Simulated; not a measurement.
## H started in the widest void in zincblende GaAs, 65 atoms, charge 0

These are results of DFT, PBEsol, PAW, plane waves, not measurements.

Command:

```sh
dft run in.yaml --threads 8 --pin off --max-ram 118750MiB --runs-dir r --events-out ev --progress --plain --backend cuda --devices 0,
```

The input less its lattice and atoms (starting moments on atoms near the defect: 1 μB in all):

```yaml
crystal:
  symmetry: { detect: false }
kpoints:
  mp_grid: { grid: [1, 1, 1], shift: [0.25, 0.25, 0.25] }
hamiltonian:
  xc: pbesol
magnetization:
  spin_polarized: true
scf:
  occupations: { method: fermi_dirac, width: 0.01 }
relax:
  f_tol: 0.03
  max_steps: 80
  escape_saddle: false
  adjacent_minimum: "off"
output:
  forces: true
  eigenvalues: true
  populations: true
```

Start:

```xyz
65
Lattice="11.3200 0.0000 0.0000 0.0000 11.3200 0.0000 0.0000 0.0000 11.3200" Properties=species:S:1:pos:R:3 pbc="T T T"
Ga    0.0015    0.0062    0.0204
Ga    0.0128   11.3013    5.6506
Ga    0.0095    5.6235    0.0223
Ga    0.0215    5.6552    5.6786
Ga    5.6518   11.3096   11.3127
Ga    5.6580   11.2932    5.6433
Ga    5.6824    5.6873   11.2972
Ga    5.6610    5.6871    5.6414
Ga    2.8094    2.8569    0.0052
Ga    2.8265    2.8077    5.6306
Ga    2.8684    8.4622   11.2943
Ga    2.8165    8.4553    5.6630
Ga    8.4468    2.7930   11.2807
Ga    8.5042    2.8201    5.6820
Ga    8.4946    8.4988   11.2981
Ga    8.4877    8.4799    5.6716
Ga    2.8166    0.0063    2.8187
Ga    2.8256    0.0046    8.5408
Ga    2.8227    5.6190    2.8188
Ga    2.7894    5.6923    8.4677
Ga    8.4939    0.0000    2.8013
Ga    8.4934    0.0113    8.5218
Ga    8.4992    5.6316    2.8465
Ga    8.5132    5.6689    8.5086
Ga    0.0520    2.8430    2.8302
Ga   11.2773    2.8499    8.4926
Ga   11.3161    8.4717    2.8091
Ga   11.3173    8.4739    8.5054
Ga    5.6754    2.8352    2.8405
Ga    5.6585    2.8507    8.5225
Ga    5.6937    8.4557    2.8500
Ga    5.6733    8.5227    8.5219
As    1.4213    1.4184    1.3978
As    1.4231    1.3996    7.0727
As    1.4168    7.1024    1.4266
As    1.4103    7.0635    7.0496
As    7.0477    1.4023    1.3925
As    7.0967    1.4225    7.0797
As    7.0496    7.0780    1.4341
As    7.0463    7.0860    7.0654
As    4.2483    4.2656    1.4326
As    4.2413    4.2533    7.0387
As    4.2440    9.8730    1.4020
As    4.2494    9.9343    7.0605
As    9.9052    4.2471    1.3998
As    9.9095    4.2681    7.0856
As    9.9191    9.9155    1.4416
As    9.9315    9.9080    7.0946
As    4.2708    1.4383    4.2089
As    4.2201    1.4327    9.9272
As    4.2360    7.1211    4.2622
As    4.2291    7.0524    9.8998
As    9.9331    1.4499    4.2319
As    9.9322    1.4179    9.8910
As    9.8869    7.0652    4.2332
As    9.8784    7.0920    9.9243
As    1.4210    4.2526    4.2673
As    1.4001    4.2310    9.9176
As    1.4233    9.9131    4.2403
As    1.4082    9.8929    9.9120
As    7.0596    4.2602    4.2529
As    7.0664    4.2338    9.9094
As    7.0475    9.9420    4.2390
As    7.1131    9.9060    9.8830
H     5.6710    5.6640    8.4827
```

Steps:

```
 step  energy less the first (eV)  largest force component (eV/Å)
start                       0.000                           0.589
    1                      -0.370                           0.157
    2                      -0.391                           0.081
    3                      -0.414                           0.065
    4                      -0.444                           0.176
    5                      -0.510                           0.271
    6                      -0.567                           0.175
    7                      -0.586                           0.101
    8                      -0.592                           0.045
    9                      -0.593                           0.018
```

A structure on the way, about -0.41 eV from the start:

```xyz
65
Lattice="11.3200 0.0000 0.0000 0.0000 11.3200 0.0000 0.0000 0.0000 11.3200" Properties=species:S:1:pos:R:3 pbc="T T T"
Ga   11.3194   11.3193   11.3187
Ga   11.3153   11.3146    5.6600
Ga   11.3197    5.6600    0.0040
Ga    0.0008    5.6601    5.6544
Ga    5.6579   11.3195    0.0054
Ga    5.6600    0.0023    5.6553
Ga    5.6592    5.6585    0.0139
Ga    5.6492    5.6490    5.6440
Ga    2.8294    2.8291   11.3180
Ga    2.8251    2.8249    5.6569
Ga    2.8279    8.4791   11.3083
Ga    2.8292    8.4900    5.6586
Ga    8.4795    2.8286   11.3108
Ga    8.4882    2.8294    5.6588
Ga    8.4899    8.4903    0.0016
Ga    8.4765    8.4752    5.6616
Ga    2.8276   11.3174    2.8261
Ga    2.8249    0.0016    8.4900
Ga    2.8248    5.6613    2.8285
Ga    2.8175    5.6531    8.4834
Ga    8.4886   11.3187    2.8315
Ga    8.4938    0.0014    8.4881
Ga    8.4943    5.6593    2.8276
Ga    8.5077    5.6567    8.4917
Ga   11.3152    2.8296    2.8271
Ga   11.3194    2.8271    8.4912
Ga   11.3174    8.4893    2.8312
Ga    0.0005    8.4960    8.4891
Ga    5.6595    2.8269    2.8284
Ga    5.6527    2.8200    8.4824
Ga    5.6581    8.4967    2.8280
Ga    5.6549    8.5101    8.4917
As    1.4128    1.4148    1.4138
As    1.4096    1.4112    7.0751
As    1.4133    7.0770    1.4142
As    1.4097    7.0773    7.0726
As    7.0758    1.4132    1.4164
As    7.0744    1.4115    7.0724
As    7.0779    7.0772    1.4179
As    7.0452    7.0481    7.0969
As    4.2408    4.2404    1.4177
As    4.2380    4.2401    7.0697
As    4.2393    9.8999    1.4099
As    4.2385    9.9113    7.0684
As    9.8994    4.2400    1.4091
As    9.9097    4.2397    7.0681
As    9.9042    9.9045    1.4145
As    9.8962    9.8975    7.0726
As    4.2430    1.4113    4.2412
As    4.2434    1.4107    9.9065
As    4.2419    7.0754    4.2375
As    4.2585    7.0552    9.8844
As    9.9044    1.4127    4.2444
As    9.9039    1.4142    9.9073
As    9.9036    7.0751    4.2458
As    9.9104    7.0789    9.9080
As    1.4127    4.2436    4.2413
As    1.4102    4.2429    9.9054
As    1.4132    9.9033    4.2431
As    1.4142    9.9057    9.9071
As    7.0767    4.2417    4.2391
As    7.0571    4.2573    9.8857
As    7.0765    9.9019    4.2461
As    7.0777    9.9099    9.9096
H     5.8709    5.8783    8.5967
```

End:

```
Ga As H
1.0
    11.32000    0.00000    0.00000
     0.00000   11.32000    0.00000
     0.00000    0.00000   11.32000
Ga As H
32 32 1
Cartesian
  11.3192 11.3197 0.0004
  11.3025 11.3032 5.6642
  0.0105 5.6522 0.0097
  0.0214 5.6615 5.6469
  5.6516 0.0116 0.0100
  5.6611 0.0216 5.6466
  5.6713 5.6716 11.2985
  5.6156 5.6162 5.5906
  2.8299 2.8308 0.0023
  2.8051 2.8055 5.6640
  2.8070 8.4756 0.0117
  2.8281 8.4885 5.6631
  8.4755 2.8073 0.0116
  8.4879 2.8286 5.6635
  8.4875 8.4881 0.0088
  8.4505 8.4505 5.6759
  2.8263 11.3161 2.8290
  2.8253 0.0123 8.4988
  2.8315 5.6536 2.8206
  2.8421 5.6627 8.4809
  8.4888 11.3082 2.8426
  8.5023 0.0085 8.4894
  8.5033 5.6578 2.8179
  8.5781 5.6134 8.5341
  11.3157 2.8267 2.8293
  0.0113 2.8266 8.4988
  11.3075 8.4895 2.8426
  0.0076 8.5031 8.4896
  5.6529 2.8322 2.8207
  5.6617 2.8425 8.4815
  5.6577 8.5039 2.8179
  5.6123 8.5804 8.5343
  1.4127 1.4133 1.4162
  1.3953 1.3965 7.0823
  1.4011 7.0734 1.4346
  1.4160 7.0771 7.0780
  7.0730 1.4020 1.4347
  7.0759 1.4166 7.0781
  7.0736 7.0741 1.4167
  6.9032 6.9044 7.2500
  4.2529 4.2538 1.3976
  4.2220 4.2224 7.0517
  4.2322 9.9044 1.4060
  4.2312 9.9394 7.0570
  9.9041 4.2325 1.4061
  9.9381 4.2326 7.0571
  9.9035 9.9042 1.4188
  9.8819 9.8827 7.0756
  4.2353 1.4214 4.2362
  4.2487 1.4251 9.9036
  4.2363 7.0884 4.2229
  4.2308 7.0911 9.9108
  9.9014 1.4107 4.2494
  9.9077 1.4179 9.9124
  9.8982 7.0662 4.2565
  9.9303 7.0895 9.9232
  1.4210 4.2358 4.2363
  1.4246 4.2498 9.9034
  1.4099 9.9021 4.2493
  1.4175 9.9081 9.9126
  7.0879 4.2368 4.2231
  7.0908 4.2307 9.9113
  7.0661 9.8984 4.2567
  7.0889 9.9315 9.9236
  5.9860 5.9937 8.2769
```

The run converged.

Time: 29 s of wall time on one NVIDIA GB300 with 8 processor threads, on a host shared with other runs; peak host memory 2.5 GiB.

(1) How much energy did the relaxation gain, and which atom moved most?

The moment started at 1 μB and ended at 1.0 μB; no other spin state is shown. The one k point has no symmetry partners, which can distort the end along one axis.

## Answers

(1) 0.59 eV in 9 steps, from a start with small random displacements (neighbours that lie too close to an added atom are first pushed off); atom 65 (H) moved 0.50 Å, the median atom 0.04 Å (drift of the whole cell removed).
